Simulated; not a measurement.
A run of the program:

input.yaml

```yaml
crystal:
  lattice:
    - [0.0, 3.05006681, 3.05006681]
    - [2.9890654738, 0.0, 3.05006681]
    - [2.9890654738, 3.05006681, 0.0]
  atoms:
    - { symbol: Ti, position: [0.5, 0.5, 0.5] }
    - { symbol: Te, position: [0.0, 0.0, 0.0] }
hamiltonian:
  xc: pbe
  pseudopotentials: { kind: paw }
kpoints:
  mp_grid: { grid: [8, 8, 8] }
scf:
  occupations: { method: fermi_dirac, width: 0.05 }
output:
  forces: true
  stress: true
  eigenvalues: true
relax:
  f_tol: 0.01
  max_steps: 40
```

Potentials or basis: built-in PAW.

Launch:

```bash
$ dft run input.yaml --threads 2 --pin off --max-ram 5632MiB --backend cpu --events-out ev --progress --plain --runs-dir out
```

Hardware: 2 threads of Arm Neoverse V1, with other jobs on the host.

Problem. How long does it take, and how much memory?

Solution. Run time: 2.6 s on 2 threads of Arm Neoverse V1, on a shared host, peak memory 0.38 GiB. Counts: scf iterations 6, plane waves 1065, k points 59, bands 18, ion steps 1.
